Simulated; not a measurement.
The system is MnBr2.

```
CELL_PARAMETERS angstrom
0.00000 3.34348 3.34348
3.34348 0.00000 3.34348
3.34348 3.34348 0.00000
ATOMIC_POSITIONS crystal
Mn 0.00000 0.00000 0.00000
Br 0.25000 0.25000 0.25000
Br 0.75000 0.75000 0.75000
```

The cell comes from a database or a generator and needn't be the stable form of this composition.

Base run:

- Program: an electronic-structure code
- Functional: r2SCAN
- Potentials or basis: built-in PAW
- Cutoff: 500 eV (not typed: the program's choice for these potentials)
- k mesh: 5 × 5 × 5
- Occupations: gaussian, width 0.05 eV
- Spin: collinear spin, ferromagnetic start
- Starting moments: [4.0, 0.0, 0.0] μB
- Hubbard terms: Mn d U = 2 eV

Its results: band gap on the k mesh 2.14 eV, indirect (least direct gap 3.00 eV); pressure 2.7 GPa; net moment 5.00 μB per cell; site moments Mn +4.69; Br +0.06 μB.

Q: The run is repeated on the same cell with these changes: hubbard terms from Mn d U = 2 eV to Mn d U = 5 eV. What comes out?

A: Band gap on the k mesh 2.01 eV, indirect (least direct gap 3.02 eV); pressure 3.7 GPa; net moment 5.00 μB per cell; site moments Mn +4.75; Br +0.02 μB.

Caveats: the magnetic or orbital state may not be the lowest; odd divisions of the mesh miss points on the zone boundary, where band edges often lie, so the gap on the mesh can be too wide; the PAW data sets come from PBE, with cores solved anew for the run's functional, which leaves a small shift of forces and pressure.

A k mesh can miss the band edges.

Time and hardware: of two timed runs behind this (r2SCAN+U single point; inputs of 3 atoms), the shorter took 6.4 s of wall time and the longer 8.1 s, on 2 threads of Arm Neoverse V1. Launch command: `dft run input.yaml --threads 2 --pin off --max-ram 5632MiB --backend cpu --events-out ev --progress --plain --runs-dir out`. The hosts were shared, and the program was a development build.
